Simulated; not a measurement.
Notes on Ti₃Hg

```xyz
16
Lattice="4.2625 0.0000 0.0000 -0.1759 4.3666 0.0000 0.0000 0.0000 22.9962" Properties=species:S:1:pos:R:3 pbc="T T T"
Ti    2.0028    4.3452    1.0211
Ti    1.8822    4.3539    4.9032
Ti    1.7207    4.2403    9.0124
Ti    1.5129    4.1751   12.8416
Ti    1.9465    2.0220    2.8430
Ti    1.7819    2.0491    6.9010
Ti    1.6254    2.0911   10.9735
Ti    1.6424    1.9025   14.8460
Ti    4.1273    2.2213    0.9990
Ti    4.0369    2.0876    4.9639
Ti    3.8555    2.0631    8.9740
Ti    3.7683    2.0536   12.8132
Hg    3.9251    4.3586    2.9017
Hg    3.8781    4.2979    6.8883
Hg    3.6581    4.1524   10.8926
Hg    3.5955    4.0945   14.8054
```

The numbers come from plane-wave PAW DFT: PBE, no spin polarisation, 420 eV, 4×4×1 Γ-centred k points, fermi-dirac occupations (width 0.1 eV). Nothing was relaxed.

What happens at the Fermi level?

It is a metal, with about 31 states/eV a cell as the mean within 0.25 eV of the Fermi level, mostly Ti d (88 %).

What do density and ELF say about some of the short contacts?

Ti–Hg at 2.69 Å: least valence density 0.31 e/Å³ and ELF 0.21 there. Ti–Ti at 2.75 Å: least valence density 0.24 e/Å³ and ELF 0.26 there. Both are smooth PAW fields, read partly inside the augmentation spheres.

Is it stable against the elements?

0.27 eV an atom against the elements' usual phases (free molecules for gases, crystals otherwise, with no correction for O₂ or N₂), so at this geometry it isn't bound against them. Relaxing would lower it.

How is the charge shared?

Bader charges in e: Ti +0.36 to +0.73, Hg -1.93 to -1.38. In the mean Ti gives up most and Hg takes most.

Origin: a slab in vacuum, so it need not be a known compound. Caveats: the exchange-correlation potential is rough where the density is thin; many states at the Fermi level without spin polarisation, so a magnetic state may lie lower; the k mesh is coarse if the cell is a metal; stress is the mean over slab and vacuum.

Time and hardware: the run behind this (16 atoms in its input) took 2.1 min (wall time) on 2 threads (processor not recorded). The program was a development build.
